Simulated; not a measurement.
Level of theory: DFT PBE, scalar-relativistic, plane waves, PAW, and for the lanthanide a 4f-in-core norm-conserving potential. All cells share a 630 eV cutoff and Γ-centred k meshes spaced about 0.3 Å⁻¹ or finer (0.25 for metals, 2π included). No spin polarisation.

This relaxed LiDy4Ru cell comes from a structure search over trial cells.

```yaml
crystal:
  lattice:
    - [2.54515, 1.46944, 7.31326]
    - [-2.54515, 1.46944, 7.31326]
    - [0.00000, -2.93889, 7.31326]
  atoms:
    - { symbol: Li, position: [0.50000, 0.50000, 0.50000] }
    - { symbol: Dy, position: [0.70226, 0.70226, 0.70226] }
    - { symbol: Dy, position: [0.12112, 0.12112, 0.12112] }
    - { symbol: Dy, position: [0.87888, 0.87888, 0.87888] }
    - { symbol: Dy, position: [0.29774, 0.29774, 0.29774] }
    - { symbol: Ru, position: [0.00000, 0.00000, 0.00000] }
```

Wave vectors count in units of this cell's reciprocal vectors.

Question: Is this structure dynamically stable?

Answer: No. The phonons on a 2×2×2 q mesh of the computed 6-atom cell go imaginary, to 106i cm⁻¹ at q = (0.00, 0.00, -0.50). (Phonon run: 6×6×6 k mesh, Gaussian smearing of 0.10 eV.) With atoms moved at random and symmetry off, it falls by 83 meV/atom into C2/m (No. 12). Conventional cell: a = 15.712 Å, b = 5.196 Å, c = 8.033 Å, β = 104.9°. Around Li lie 10 Dy at 3.10–3.48 Å and 3 Ru at 3.78–3.89 Å; Dy on its first site has 1 Ru at 2.65 Å, 2 Ru at 3.03 Å, 6 Dy at 3.12–3.35 Å and 2 Li at 3.15–3.16 Å; Dy on its second site has 1 Ru at 2.87 Å, 2 Ru at 3.11 Å, 5 Dy at 3.32–3.51 Å, 2 Li at 3.39 Å, 1 Dy at 3.73 Å and 2 Dy at 4.00–4.04 Å; Ru on its first site has 8 Dy at 2.81–3.03 Å and 4 Li at 3.78 Å; 3 more sites not described.

```xyz
12
Lattice="7.8562 -2.5982 0.0000 7.8562 2.5982 0.0000 -2.0690 0.0000 7.7617" Properties=species:S:1:pos:R:3 pbc="T T T"
Li   12.5115    0.0000    2.2027
Li    1.1319    0.0000    5.5590
Dy   -0.0826    0.0000    2.6460
Dy    7.1486    0.0000    6.7351
Dy    2.7641    0.0000    0.8713
Dy    9.6124    0.0000    3.5297
Dy    4.0310    0.0000    4.2320
Dy   10.8792    0.0000    6.8903
Dy    6.4948    0.0000    1.0266
Dy   13.7260    0.0000    5.1157
Ru    6.8217    0.0000    3.8808
Ru    0.0000    0.0000    0.0000
```

Phonons of metals hang on the k mesh and the smearing.

The lanthanide is trivalent by construction, without f bands, f moments or other valences.

Wall-clock times, where recorded: PBE cell relaxation (2 runs, 6 to 12 atoms), 2.8 to 3.1 min each on 1 to 4 threads; PBE phonon run, 38 min on 3 threads. They ran on Arm Neoverse V1. Launch command of the longest: `dft run input.yaml --threads 3 --pin off --max-ram 8448MiB --backend cpu --events-out ev --progress --plain --runs-dir out`. Each time covers all that its run computed. The hosts were shared with other jobs. The program was a development build.
